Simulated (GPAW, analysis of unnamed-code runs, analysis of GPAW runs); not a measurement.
# Ti on the Ga site in GaAs: charge-transition level, PBE (GPAW), part 2 of 4

Aim: the charge-transition level of the Ti on the Ga site in GaAs, to be set beside the measurement. Set-up: PBE, plane waves 500 eV, 32-site cell, PBE lattice, k: the single point 1/4 1/4 1/4 then 2x2x2 shifted, dielectric constants 10.9 and 12.9 (handbook). The model is a cell of 32 host atoms with 1 Ga taken out and 1 Ti put in. The level is the Fermi energy at which two charge states have equal formation energy, after a correction for the images of the charge. A local or semilocal functional is the cheapest first rung.

GPAW 26.7.0; PBE, plane waves 500 eV, 32-site cell, PBE lattice, k: the single point 1/4 1/4 1/4 then 2x2x2 shifted, dielectric constants 10.9 and 12.9 (handbook).

So far: Set-up; Relaxation, charge +1.

**2. Relaxation, charge +1 (continued)**

Level of this step: GPAW plane-wave PAW DFT, PBE; relaxation of all atoms of a defect supercell (GPAW).

The steps of the relaxation:

```
step  energy less that of the first step (eV)
   0                                   0.0000
   1                                  -0.1468
   2                                  -0.3675
   3                                  -0.3720
   4                                  -0.3828
   5                                  -0.3864
   6                                  -0.3888
   7                                  -0.3908
   8                                  -0.3932
   9                                  -0.3946
  10                                  -0.3953
  11                                  -0.3960
  12                                  -0.3969
  13                                  -0.3976
  14                                  -0.3980
  15                                  -0.3981
```

The atoms that moved most (Å):

```
atom      dx      dy      dz  length
 Ga1  -0.032  -0.056   0.028   0.070
Ga10  -0.043   0.022  -0.044   0.065
Ga12   0.058  -0.022   0.010   0.063
 Ga6   0.046   0.005  -0.042   0.063
Ga11  -0.009   0.008  -0.060   0.062
As32   0.020   0.055   0.007   0.059
As28   0.005  -0.031   0.048   0.058
Ga15  -0.029   0.002   0.048   0.056
```

The relaxed structure:

```xyz
32
Lattice="-5.7667 5.7667 -5.7667 5.7667 5.7667 5.7667 5.7667 -5.7667 -5.7667" Properties=species:S:1:pos:R:3 pbc="T T T"
Ga   -0.0118   -0.0105    0.0252
Ga    5.7541   -2.9004   -2.8640
Ga    5.7760   -0.0148   -0.0145
Ga    5.7805    2.9009    2.9024
Ga    2.8845   -2.8834   -5.7705
Ga    2.8979   -0.0156   -2.8926
Ti    2.8846    2.8828    0.0056
Ga    2.9055    5.7772    2.9044
Ga    0.0139    0.0103   -5.7460
Ga   -0.0085    2.9031   -2.8909
Ga   -0.0087    5.7794   -0.0107
Ga    5.7773    2.8639   -2.8896
Ga   -2.8809    2.8794   -5.7568
Ga   -2.9013    5.7537   -2.8672
Ga    2.8829    2.8825   -5.7597
Ga    2.8681    5.7830   -2.8925
As    4.3171   -4.3182   -4.3258
As    4.3197   -1.4513   -1.4335
As    4.3219    1.4455    1.4444
As    4.3247    4.3203    4.3417
As    1.4501   -1.4498   -4.3270
As    1.4472    1.4451   -1.4319
As    1.4470    4.3204    1.4448
As    7.2142    1.4425   -1.4358
As   -1.4405    1.4481   -4.3200
As   -1.4455    4.3246   -1.4358
As    4.3210    1.4418   -4.3274
As    4.3203    4.3216   -1.4339
As   -4.3220    4.3145   -4.3223
As    1.4449    1.4442   -7.1959
As    1.4457    4.3243   -4.3290
As    1.4462    7.2163   -1.4316
```

Neighbours of Ti7 at the end:

```
atom  distance (Å)
As22         2.490
As19         2.490
As28         2.491
As23         2.491
Ga12         4.093
 Ga3         4.093
Ga10         4.094
Ga14         4.094
 Ga1         4.094
Ga11         4.094
 Ga9         4.094
 Ga4         4.096
 Ga8         4.096
 Ga2         4.097
 Ga6         4.099
Ga16         4.100
```

From the first step to the last the energy fell by 0.398 eV, and the largest move was 0.07 Å (Ga1). Judged within 0.08 Å, the space group went from P1 to I-43m.

**3. Single point, charge +1**

The relaxed structure is kept, and the final numbers are taken at the final level and k-points.

This step: GPAW plane-wave PAW DFT, PBE; single point of a defect supercell.

Input file run.py:

```python
import numpy as np
from ase.io import read, write
from ase.parallel import parprint, world
from gpaw import GPAW, PW

atoms = read('POSCAR')
calc = GPAW(mode=PW(500),
            xc='PBE',
            kpts={'size': (2, 2, 2), 'gamma': False},
            charge=1,
            occupations={'name': 'fermi-dirac', 'width': 0.01},
            nbands=76,
            convergence={'density': 1e-05, 'bands': 73},
            maxiter=150,
            symmetry={'point_group': False},
            txt='gpaw.txt')
atoms.calc = calc
energy = atoms.get_potential_energy()
forces = atoms.get_forces()
parprint(f'Energy: {energy:.6f} eV, largest force {np.linalg.norm(forces, axis=1).max():.4f} eV/A')
calc.write('gs.gpw')
write('final.xyz', atoms)
for s in range(calc.get_number_of_spins()):
    parprint('Levels (eV), spin', s, calc.get_eigenvalues(kpt=0, spin=s)[-16:].round(3))
field = calc.get_electrostatic_potential()
if world.rank == 0:
    np.save('potential.npy', field)
field = calc.get_pseudo_density()
if world.rank == 0:
    np.save('density.npy', field)
```

Input file POSCAR:

```
Ga Ti Ga As
 1.0000000000000000
    -5.7666910817914703    5.7666910817914712   -5.7666910817914774
     5.7666910817914729    5.7666910817914792    5.7666910817914951
     5.7666910817914765   -5.7666910817914800   -5.7666910817914951
 Ga  Ti  Ga  As 
   6   1   9  16
Direct
 -0.0031010946739399 -0.0019348270683738 -0.0032098485487538
 -0.0031514745184437  0.2474321824703559  0.7472354802576561
 -0.0000254998920375  0.4995226385709426  0.5020650549743968
[... 2 atom lines left out ...]
  0.2494414335010869  0.2499024465781350  0.5020571674355364
  0.2494659172124563  0.5000648039055607  0.2496222659724665
[... 1 atom line left out ...]
  0.4991018443987585  0.0020959463284181  0.4994099578341404
  0.5023625193219178  0.2509752481054325  0.2499161572137275
  0.5020228097775341  0.5003414790347412  0.0001675839725584
  0.4988517945903775  0.7492328579282540  0.7514585996608959
[... 6 atom lines left out ...]
  0.0000922522105757  0.5000616842655896  0.2494943260517156
[... 2 atom lines left out ...]
  0.2494497094776087  0.2507745602267885  0.2496362306532262
  0.2493243698348665  0.5000604192420437  0.0001885656756330
[... 4 atom lines left out ...]
  0.4990277160998898  0.7492932591176117  0.4989122556060715
[... 3 atom lines left out ...]
  0.7498163970761423  0.7510822737975509  0.2495221782459327
```

Launch:

```console
OMP_NUM_THREADS=1 mpirun -n 4 gpaw python run.py > stdout
```

Log:

```text
__  _  _
 | _ |_)|_||  |
 |__||  | ||/\| - 26.7.0

Input parameters:
  mode=PW(ecut=500.0),
  charge=1,
  convergence={'density': 1e-05, 'bands': 73},
  kpts=MonkhorstPack(size=(2, 2, 2), gamma=False),
  maxiter=150,
  nbands=76,
  occupations=Occupations(name='fermi-dirac', width=0.01),
  symmetry=Symmetry(point_group=False),
  xc=XC(name='PBE')

Diagonalizing LCAO Hamiltonian
Converting LCAO to pw mode

                               Ga As

                                     Ga
                           As
                        Ga
                             As As
                             Ti
                 Ga As            As
                    Ga         Ga  Ga
                      Ga As          GaAs
             As            As As
                            Ga
                  As            As
               Ga            Ga  Ga
                       As
                     Ga
                         As As
                          Ga

Atoms  # Å, Bohr magnetons
|    | symbol |         x |         y |         z |    initial magnetic moments |
|----|--------|-----------|-----------|-----------|-----------------------------|
|  0 |     Ga | -0.011785 | -0.010530 |  0.025236 | ( 0.0000,  0.0000,  0.0000) |
|  1 |     Ga |  5.754115 | -2.900385 | -2.864038 | ( 0.0000,  0.0000,  0.0000) |
|  2 |     Ga |  5.775994 | -0.014808 | -0.014514 | ( 0.0000,  0.0000,  0.0000) |
|  3 |     Ga |  5.780549 |  2.900884 |  2.902363 | ( 0.0000,  0.0000,  0.0000) |
|  4 |     Ga |  2.884516 | -2.883390 | -5.770482 | ( 0.0000,  0.0000,  0.0000) |
|  5 |     Ga |  2.897867 | -0.015647 | -2.892550 | ( 0.0000,  0.0000,  0.0000) |
|  6 |     Ti |  2.884621 |  2.882818 |  0.005632 | ( 0.0000,  0.0000,  0.0000) |
|  7 |     Ga |  2.905485 |  5.777218 |  2.904440 | ( 0.0000,  0.0000,  0.0000) |
|  8 |     Ga |  0.013863 |  0.010310 | -5.746022 | ( 0.0000,  0.0000,  0.0000) |
|  9 |     Ga | -0.008483 |  2.903077 | -2.890862 | ( 0.0000,  0.0000,  0.0000) |
| 10 |     Ga | -0.008729 |  5.779359 | -0.010662 | ( 0.0000,  0.0000,  0.0000) |
| 11 |     Ga |  5.777300 |  2.863889 | -2.889559 | ( 0.0000,  0.0000,  0.0000) |
| 12 |     Ga | -2.880857 |  2.879388 | -5.756757 | ( 0.0000,  0.0000,  0.0000) |
| 13 |     Ga | -2.901325 |  5.753658 | -2.867176 | ( 0.0000,  0.0000,  0.0000) |
| 14 |     Ga |  2.882888 |  2.882541 | -5.759694 | ( 0.0000,  0.0000,  0.0000) |
| 15 |     Ga |  2.868118 |  5.783019 | -2.892535 | ( 0.0000,  0.0000,  0.0000) |
| 16 |     As |  4.317105 | -4.318190 | -4.325774 | ( 0.0000,  0.0000,  0.0000) |
| 17 |     As |  4.319733 | -1.451346 | -1.433481 | ( 0.0000,  0.0000,  0.0000) |
| 18 |     As |  4.321926 |  1.445477 |  1.444413 | ( 0.0000,  0.0000,  0.0000) |
| 19 |     As |  4.324657 |  4.320302 |  4.341662 | ( 0.0000,  0.0000,  0.0000) |
| 20 |     As |  1.450071 | -1.449776 | -4.327046 | ( 0.0000,  0.0000,  0.0000) |
| 21 |     As |  1.447215 |  1.445064 | -1.431935 | ( 0.0000,  0.0000,  0.0000) |
| 22 |     As |  1.447005 |  4.320383 |  1.444830 | ( 0.0000,  0.0000,  0.0000) |
| 23 |     As |  7.214194 |  1.442502 | -1.435802 | ( 0.0000,  0.0000,  0.0000) |
| 24 |     As | -1.440491 |  1.448059 | -4.320003 | ( 0.0000,  0.0000,  0.0000) |
| 25 |     As | -1.445503 |  4.324615 | -1.435787 | ( 0.0000,  0.0000,  0.0000) |
| 26 |     As |  4.321021 |  1.441751 | -4.327376 | ( 0.0000,  0.0000,  0.0000) |
| 27 |     As |  4.320277 |  4.321609 | -1.433869 | ( 0.0000,  0.0000,  0.0000) |
| 28 |     As | -4.322032 |  4.314508 | -4.322256 | ( 0.0000,  0.0000,  0.0000) |
| 29 |     As |  1.444877 |  1.444235 | -7.195902 | ( 0.0000,  0.0000,  0.0000) |
| 30 |     As |  1.445712 |  4.324313 | -4.328977 | ( 0.0000,  0.0000,  0.0000) |
| 31 |     As |  1.446217 |  7.216302 | -1.431617 | ( 0.0000,  0.0000,  0.0000) |

Unit cell  # Å
| periodic |         x |         y |         z |  lengths |     angles |
|----------|-----------|-----------|-----------|----------|------------|
|      yes | -5.766691 |  5.766691 | -5.766691 | 9.988202 | 109.471221 |
|      yes |  5.766691 |  5.766691 |  5.766691 | 9.988202 | 109.471221 |
|      yes |  5.766691 | -5.766691 | -5.766691 | 9.988202 | 109.471221 |

Number of symmetries: 1
Symmetry operations  # r_c * U_cc + t_c -> r_c
|   | kind |            matrix            |
|---|------|------------------------------|
| 0 |  E   |  1, 0, 0,  0, 1, 0,  0, 0, 1 |

BZ-sampling:
  Number of BZ points: 8
  Number of IBZ points: 4

  Monkhorst-Pack size: [2, 2, 2]
  Monkhorst-Pack shift: [0, 0, 0]

K-points  # in reciprocal-cell coordinates
|   |                                coordinates |     weight |
|---|--------------------------------------------|------------|
| 0 | (  0.25000000,  -0.25000000,  -0.25000000) | 0.25000000 |
| 1 | (  0.25000000,  -0.25000000,   0.25000000) | 0.25000000 |
| 2 | (  0.25000000,   0.25000000,  -0.25000000) | 0.25000000 |
| 3 | (  0.25000000,   0.25000000,   0.25000000) | 0.25000000 |

Plane wave coefficients: 19512
Cutoff: 500.0 eV

Spin-components: 1 (collinear spins)
Bands:           76
Projectors:      161
Spin-degeneracy: 2
Datatype:        complex128

Density:
  Valence electrons: 137.0
  Components: 1
  Grid points: [54 54 54]
  Charge: 1.0  # |e|

Potential:
  Grid points: [54 54 54]

species:
  Ga:
    name:    Gallium
    Z:       31.0
    valence: 3
    core:    28
    charge:  0.0  # [|e|]
    compensation charges:
      type: gauss
      rc: 0.37  # [Å]
      lmax: 2
    cutoffs:
      filter: 2.06  # [Å]
      core: 4.17  # [Å]
    projectors
    | kind |    occ | energy [eV] | rcut [Å] |
    |------|--------|-------------|----------|
    |   4s |  2.000 |      -8.945 |    1.164 |
    |   4p |  1.000 |      -2.580 |    1.164 |
    |    s |        |      18.266 |    1.164 |
    |    p |        |      24.631 |    1.164 |
    |    d |        |       0.000 |    1.164 |

    Using partial waves for Ga as LCAO basis

  Ti:
    name:    Titanium
    Z:       22.0
    valence: 12
    core:    10
    charge:  0.0  # [|e|]
    compensation charges:
      type: gauss
      rc: 0.38  # [Å]
      lmax: 2
    cutoffs:
      filter: 2.23  # [Å]
      core: 1.02  # [Å]
    projectors
    | kind |    occ | energy [eV] | rcut [Å] |
    |------|--------|-------------|----------|
    |   3s |  2.000 |     -62.623 |    1.270 |
    |   4s |  2.000 |      -4.466 |    1.270 |
    |   3p |  6.000 |     -38.862 |    1.058 |
    |   4p |  0.000 |      -1.466 |    1.058 |
    |   3d |  2.000 |      -4.258 |    1.058 |
    |    d |        |      22.953 |    1.058 |

    Using partial waves for Ti as LCAO basis

  As:
    name:    Arsenic
    Z:       33.0
    valence: 5
    core:    28
    charge:  0.0  # [|e|]
    compensation charges:
      type: gauss
      rc: 0.33  # [Å]
      lmax: 2
    cutoffs:
      filter: 1.87  # [Å]
      core: 2.96  # [Å]
    projectors
    | kind |    occ | energy [eV] | rcut [Å] |
    |------|--------|-------------|----------|
    |   4s |  2.000 |     -14.487 |    1.058 |
    |   4p |  3.000 |      -5.196 |    1.058 |
    |    s |        |      12.725 |    1.058 |
    |    p |        |      22.016 |    1.058 |
    |    d |        |       0.000 |    1.058 |

    Using partial waves for As as LCAO basis

Reference energy: -1800541.664818  # eV

eigensolver:
  PPCG
  Converge bands: 73
  niter=2

density mixing:
  MSR1-Mixer
  Pratt-step length: 0.05
  Maximum mixing coefficient: 0.75
  Old densities: 10
  SVD Regularization: 0.005
  Good broyden scale: 1.0
  Trust region scale: 1.0
  Backstep threshold: 4.0
  History deletion threshold: 6.0
  Fourier metric: weight=20.0, sigma=0.015

occupation numbers:
  Fermi-Dirac:
    width: 0.0100  # eV

poisson solver:
  ecut: 4000.0  # eV
  uniform background charge: 1.0  # electrons

xc functional:
  name: PBE with 2 nearest neighbor stencil

convergence criteria:
- Maximum integral of absolute [dens]ity change: 1e-05 electrons / valence electron
- Maximum [total energy] change in last 3 cyles: 0.0005 eV / valence electron
- Maximum integral of absolute [eigenst]ate change: 4e-08 eV^2 / valence electron
maximum number of iterations: 150

SCF iterations
|iter     | |      energy | eigst |  dens |
|---------|-|-------------|-------|-------|
|iter:   1| | -141.887687 | -0.26 |       |
|iter:   2| | -141.551200 | -1.55 | -0.91 |
|iter:   3| | -143.832091 | -0.09 | -0.94 |
|iter:   4| | -143.481850 | +0.61 | -1.27 |
|iter:   5| | -140.819470 | -0.20 | -1.21 |
|iter:   6| | -140.240988 | -1.74 | -1.62 |
|iter:   7| | -140.216762 | -2.44 | -1.98 |
|iter:   8| | -140.203458c| -1.61 | -2.20 |
|iter:   9| | -140.191782c| -2.45 | -2.55 |
|iter:  10| | -140.189341c| -3.23 | -2.78 |
|iter:  11| | -140.189216c| -4.17 | -3.27 |
|iter:  12| | -140.189190c| -4.50 | -3.60 |
|iter:  13| | -140.189178c| -5.01 | -3.86 |
|iter:  14| | -140.189178c| -5.23 | -4.24 |
|iter:  15| | -140.189178c| -5.59 | -4.74 |
|iter:  16| | -140.189178c| -5.86 | -5.24c|
|iter:  17| | -140.189178c| -6.15 | -5.71c|
|iter:  18| | -140.189178c| -6.38 | -6.00c|
|iter:  19| | -140.189178c| -6.69 | -6.44c|
|iter:  20| | -140.189178c| -6.96 | -6.80c|
|iter:  21| | -140.189178c| -7.18 | -7.19c|
|iter:  22| | -140.189178c| -7.46c| -7.69c|

Converged in 22 steps
Energy contributions relative to reference atoms: (reference = -1800541.664818)

Energy contributions:
  Kinetic:         276.485174
  Coulomb:        -262.967414
  Zero:              0.239860
  External:          0.000000
  Xc:             -153.946797
  Entropy:          -0.000000
  Spinorbit:         0.000000
  ----------------------------
  Free energy:    -140.189178
  Extrapolated:   -140.189178

dipole moment: (-55.860946, 61.644462, -58.864086)  # |e|*Ang

Fermi level: 4.019
Eigenvalues  # (at kpt = [0.250, -0.250, -0.250])
| band index |      eig [eV] | occ [0-2] |
|------------|---------------|-----------|
|          0 |       -53.210 |     2.000 |
|        ... |               |           |
|         60 |         3.104 |     2.000 |
|         61 |         3.105 |     2.000 |
|         62 |         3.229 |     2.000 |
|         63 |         3.265 |     2.000 |
|         64 |         3.265 |     2.000 |
|         65 |         3.309 |     2.000 |
|         66 |         3.675 |     2.000 |
|         67 |         3.676 |     2.000 |
|         68 |         4.842 |     0.000 |
|         69 |         5.008 |     0.000 |
|         70 |         5.291 |     0.000 |
|         71 |         5.607 |     0.000 |
|         72 |         5.608 |     0.000 |
|         73 |         6.141 |     0.000 |
|         74 |         6.428 |     0.000 |
|         75 |         6.428 |     0.000 |

Gap: 1.083 eV
Transition (v -> c):
  (s=0, k=3, n=67, [0.25, 0.25, 0.25]) -> (s=0, k=0, n=68, [0.25, -0.25, -0.25])
Direct/indirect transitions are different
Direct gap: 1.100 eV
Transition at: (s=0, k=3, n=67, [0.25, 0.25, 0.25])

Forces  # eV/Ang
|        x |        y |        z |
|----------|----------|----------|
| -0.00211 | -0.02309 |  0.01818 |  # Ga   0
| -0.01106 | -0.02312 |  0.00061 |  # Ga   1
|  0.02049 |  0.00193 | -0.01179 |  # Ga   2
|  0.01258 |  0.01548 |  0.00860 |  # Ga   3
|  0.00051 | -0.00135 |  0.01315 |  # Ga   4
|  0.02406 | -0.01324 | -0.01013 |  # Ga   5
| -0.00141 |  0.00465 |  0.00417 |  # Ti   6
|  0.00861 |  0.01187 | -0.00093 |  # Ga   7
|  0.00626 |  0.01583 |  0.03230 |  # Ga   8
| -0.01165 |  0.01321 | -0.01023 |  # Ga   9
[...]
|  0.03645 |  0.04038 | -0.04079 |  # As  27
| -0.02283 |  0.06546 |  0.02063 |  # As  28
| -0.01250 | -0.01727 | -0.05533 |  # As  29
| -0.01370 |  0.01998 |  0.06175 |  # As  30
| -0.01031 | -0.05623 | -0.02599 |  # As  31

# Writing to gs.gpw (mode='')
```

Hardware: 4 MPI ranks of Arm Neoverse V1, shared host.

(Continued in part 3 of 4.)

[Logs are printed without paths, hosts, clocks, repeated set-up lines and the standing remarks that a program may print on its own settings, such as how far it seeks lower states.]

[Hosts, paths, dates, database ids (printed as entryN), source tags and the programs' standing remarks are cut or masked in the printed files.]

[For some hosts the program warned that the k-mesh of the response run may be too coarse for force constants and the static dielectric constant; such warnings are not shown here.]
